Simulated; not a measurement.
# EuCr2As2: the cost of one run

Method: DFT PBE+U (U_eff = 6 eV on Eu 4f), scalar-relativistic, plane waves, PAW.

### 1 The starting structure

It takes space group I4/mmm (No. 139, tetragonal). Conventional cell: a = 3.893 Å, b = 3.893 Å, c = 12.872 Å, α = 90.00°, β = 90.00°, γ = 90.00°. Eu (site symmetry 4/mmm) has 8 As at 3.27 Å as nearest neighbours. Around Cr (site symmetry -4m2) lie 4 As at 2.43 Å and 4 Cr at 2.75 Å. Around As (site symmetry 4mm) lie 4 Cr at 2.43 Å and 4 Eu at 3.27 Å.

Coordinates:

```
CELL_PARAMETERS angstrom
-1.94650 1.94650 6.43600
1.94650 -1.94650 6.43600
1.94650 1.94650 -6.43600
ATOMIC_POSITIONS crystal
Eu 0.00000 0.00000 0.00000
Cr 0.75000 0.25000 0.50000
Cr 0.25000 0.75000 0.50000
As 0.36300 0.36300 0.00000
As 0.63700 0.63700 0.00000
```

Starting moments: Eu 7.00; Cr 2.00 μB.

### 2 First run, at the start cell

File input.yaml:

```yaml
crystal:
  lattice:
    - [-1.9465, 1.9465, 6.436]
    - [1.9465, -1.9465, 6.436]
    - [1.9465, 1.9465, -6.436]
  atoms:
    - { symbol: Eu, position: [0.0, 0.0, 0.0], spin: 7.0 }
    - { symbol: Cr, position: [0.75, 0.25, 0.5], spin: 2.0 }
    - { symbol: Cr, position: [0.25, 0.75, 0.5], spin: 2.0 }
    - { symbol: As, position: [0.363, 0.363, 0.0] }
    - { symbol: As, position: [0.637, 0.637, 0.0] }
basis:
  ecutwfc: 420
  ecutrho_ratio: 4
kpoints:
  mp_grid: { grid: [5, 5, 5] }
hamiltonian:
  xc: pbe
  hubbard: { sites: [{ species: Eu, l: f, u_eff: 6.0 }] }
scf:
  occupations: { method: gaussian, width: 0.05 }
output:
  forces: true
  stress: true
  eigenvalues: true
  populations: true
  hubbard: { sites: [{ species: Eu, l: f }] }
magnetization:
  spin_polarized: true
```

Launch:

```sh
$ dft run input.yaml --threads 4 --pin off --max-ram 10240MiB --backend cpu --events-out ev --progress --plain --runs-dir out
```

**Question.** How long does this run take on 4 threads of Arm Neoverse V1, shared host, and how much memory does it need?

About 15 s, with a peak of 0.62 GiB.
